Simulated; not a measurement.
A plane-wave run on HfGeTe

Input file of the program:

```yaml
crystal:
  lattice:
    - [4.016, 0.078075, -0.025662]
    - [0.078075, 3.961994, -0.043767]
    - [-0.057079, -0.09735, 8.972132]
  atoms:
    - { symbol: Ge, position: [0.895862, 0.059111, 0.992137] }
    - { symbol: Ge, position: [0.559672, 0.520174, 0.003002] }
    - { symbol: Te, position: [0.9959, 0.495343, 0.641755] }
    - { symbol: Te, position: [0.47291, 0.008228, 0.348312] }
    - { symbol: Hf, position: [0.013125, 0.475327, 0.257875] }
    - { symbol: Hf, position: [0.540596, 0.004769, 0.755858] }
kpoints:
  mp_grid: { grid: [5, 5, 2], shift: [0.5, 0.0, 0.5] }
magnetization:
  spin_polarized: false
scf:
  occupations: { method: fermi_dirac, width: 0.0686 }
  lower_state_search: "off"
  max_iter: 200
hamiltonian:
  pseudopotentials: { kind: paw }
  xc: r2scan
basis:
  ecutwfc: 500
  fft_grid_basis: typed
output:
  forces: true
  stress: true
  eigenvalues: true
  bader: true
  populations: true
  elf: true
  write_potential: true
  volumetric_format: npy
  dos:
    e_range: [-12, 8]
    de: 0.05
    projected: { site_lists: { Ge: [Ge], Hf: [Hf], Te: [Te] } }
checkpoint:
  read: saved_state
```

The run starts from an earlier solution of this cell. 

Parts of the output:

```
SCF iter   1: F=-54064.0214 eV  Δρ=9.15e-4  dr2=1.26e-3  dr2_τ=9.14e-4
SCF iter   2: F=-54064.0220 eV  Δρ=4.92e-4  dr2=2.91e-4  dr2_τ=2.19e-5
SCF iter   3: F=-54064.0220 eV  Δρ=1.64e-4  dr2=1.00e-4  dr2_τ=5.11e-6
SCF iter   4: F=-54064.0221 eV  Δρ=6.52e-5  dr2=2.04e-5  dr2_τ=9.22e-7
SCF iter   5: F=-54064.0221 eV  Δρ=3.74e-5  dr2=3.61e-6  dr2_τ=1.72e-7
SCF iter   6: F=-54064.0221 eV  Δρ=1.46e-5  dr2=2.66e-7  dr2_τ=1.74e-8
SCF iter   7: F=-54064.0221 eV  Δρ=5.74e-6  dr2=5.83e-8  dr2_τ=5.85e-9
Free energy (F): -54064.0221 eV
Harris-Foulkes:  -54064.0221 eV  (|F-HF|=2.41e-8)
Internal energy: -54064.0084 eV  (E = F + TS)
E sigma→0 (E₀):  -54064.0152 eV
Entropy (-TS):   -0.0137 eV (-2.277 meV/atom)
Fermi energy:    13.9796 eV
--- Per-component energies (eV) ---
  E_band       = -898.3135
  E_kinetic    = 1426.8924
  E_local      = -18919.8469  (includes V_loc(G=0)·N_el)
  E_nonlocal   = -2280.3692
  E_hartree    = 9174.5047
  E_xc         = -934.3618
  E_vxc        = -943.9266  (∫ρ·V_xc dr)
  E_paw        = -27340.2038  (= ΣΔE_a)
  E_vpaw       = 1420.2408  (= ΣTr[D̂ρ^β])
  E_aug_tail   =  0.0000  (compensation charges beyond the density's cutoff)
  E_vtau       = 49.6776  (kinetic-family band-sum trace: ∫τ·v_τ [+ j·A + Jᵃ·Aᵃ] dr)
  E_ewald      = -15189.6649
  E_core_change = -0.9588  (= ΣΔE_core)
  E_smearing   = -0.0137  (= −TS)
--- Forces (eV/Å), atoms counted from 1 ---
  atom   1  Ge     3.4412    -2.2466     1.0549
  atom   2  Ge    -2.6491     2.0285     0.3594
  atom   3  Te     0.4731     0.0471    -0.9063
  atom   4  Te     1.0993    -1.0172     1.3601
  atom   5  Hf    -1.0815     1.0992    -2.2065
  atom   6  Hf    -1.2830     0.0890     0.3383
--- Stress (GPa, compression-positive) ---
       -0.5023      -6.8980       1.4498
       -6.8980       0.9113       0.6106
        1.4498       0.6106      -4.0852
  P = ⅓ Tr σ = -1.2254 GPa (-12.254 kbar)
--- Löwdin populations: 6 sites ---
  site symbol       q [e]
     0     Ge     14.1879
     1     Ge     14.2268
     2     Te     16.1211
     3     Te     16.0875
     4     Hf     25.5530
     5     Hf     25.5501
  spilling = 0.0024 (of n_electrons = 112.0000)
--- Bader charges: 6 sites ---
  site symbol  charge [e]  shift [e]
     0     Ge     -0.6179     0.0003
     1     Ge     -0.5993     0.0001
     2     Te     -1.0411     0.0002
     3     Te     -1.0463     0.0004
     4     Hf      1.6643     0.0004
     5     Hf      1.6402     0.0006
```

Origin: a cell with some sites substituted, so it need not be a known compound. Caveats: the k mesh is coarse if the cell is a metal; atoms or cell far from equilibrium.

Time and hardware: the run behind this (6 atoms in its input) took 2.2 min of wall time on 2 threads (processor not recorded). The program was a development build.
